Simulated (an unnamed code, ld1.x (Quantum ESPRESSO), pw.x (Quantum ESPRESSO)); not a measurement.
# Equation-of-state test of one TM potential (Al (Z = 13))

ld1.x (Quantum ESPRESSO) 7.5 input, shortened:

```
&input
   title='Al', zed=13., rel=1, dft='PBE', iswitch=3,
   config='[Ne] 3s2 3p1 3d-2'
 /
 &inputp
   pseudotype=2, tm=.true., lloc=0,
   nlcc=.true., new_core_ps=.true., rcore=1.95
 /
3
3P  2  1   1.00   0.00  2.30  2.30  0.0
3D  3  2  -2.00   0.35  1.85  1.85  0.0
3S  1  0   2.00   0.00  2.35  2.35  0.0
 &test
   configts(1)='3s2 3p1'
 /
```

Crystal test: bcc Al in pw.x 7.5, no spin, 14³ k-points, Fermi–Dirac smearing 0.01 Ry, cutoffs 50/200 Ry. The lattice is a test structure that the element need not adopt, and mesh and smearing are coarse.

pw.x input:

```
&control
  calculation='scf', prefix='x', pseudo_dir='./', outdir='./tmp', tstress=.true., disk_io='none'
/
&system
  ibrav=0, nat=1, ntyp=1, ecutwfc=50, ecutrho=200, nbnd=8,
  occupations='smearing', smearing='fd', degauss=0.01
/
&electrons
  conv_thr=1e-09, mixing_beta=0.4, electron_maxstep=70
/
ATOMIC_SPECIES
Al 1.0 Al.UPF
CELL_PARAMETERS angstrom
  -1.61805716 1.61805716 1.61805716
  1.61805716 -1.61805716 1.61805716
  1.61805716 1.61805716 -1.61805716
ATOMIC_POSITIONS crystal
Al 0.0000 0.0000 0.0000
K_POINTS automatic
14 14 14 0 0 0
```

```bash
pw.x < Al.scf.in > Al.scf.out
```

Problem. How does the run end?

Solution. It converges; the pressure is -0.86 GPa against 0.07 GPa from all-electron LAPW.  The log shows:

```
Message from routine setup:
     using ibrav=0 with symmetry is DISCOURAGED, use correct ibrav instead
     lattice parameter (alat)  =       5.2961  a.u.
     unit-cell volume          =     114.3505 (a.u.)^3
     number of electrons       =         3.00
     number of Kohn-Sham states=            8
     kinetic-energy cutoff     =      50.0000  Ry
     charge density cutoff     =     200.0000  Ry
     scf convergence threshold =      1.0E-09
     Exchange-correlation= PBE
     number of k points=   104  Fermi-Dirac smearing, width (Ry)=  0.0100
     iteration #  1     ecut=    50.00 Ry     beta= 0.40
     total energy              =      -4.67117563 Ry
     estimated scf accuracy    <       0.00643748 Ry
     iteration #  2     ecut=    50.00 Ry     beta= 0.40
     total energy              =      -4.67036747 Ry
     estimated scf accuracy    <       0.00203160 Ry
     iteration #  3     ecut=    50.00 Ry     beta= 0.40
     total energy              =      -4.67044190 Ry
     estimated scf accuracy    <       0.00000124 Ry
     iteration #  4     ecut=    50.00 Ry     beta= 0.40
     total energy              =      -4.67044289 Ry
     estimated scf accuracy    <          2.7E-09 Ry
     iteration #  5     ecut=    50.00 Ry     beta= 0.40
     the Fermi energy is     7.6357 ev
!    total energy              =      -4.67044290 Ry
     estimated scf accuracy    <          7.7E-10 Ry
     smearing contrib. (-TS)   =      -0.00173407 Ry
     The total energy is F=E-TS. E is the sum of the following terms:
     one-electron contribution =       2.86585046 Ry
     hartree contribution      =       0.00423663 Ry
     xc contribution           =      -2.18292988 Ry
     ewald contribution        =      -5.35586604 Ry
     convergence has been achieved in   5 iterations
          total   stress  (Ry/bohr**3)                   (kbar)     P=       -8.60
     Message from routine punch:
     Nothing written, as per user request (disk_io='none')
```

Cost: one of the runs behind this took 1.1 s (wall time) on one thread of Arm Neoverse V1. The host was shared with other jobs, which can slow a run.
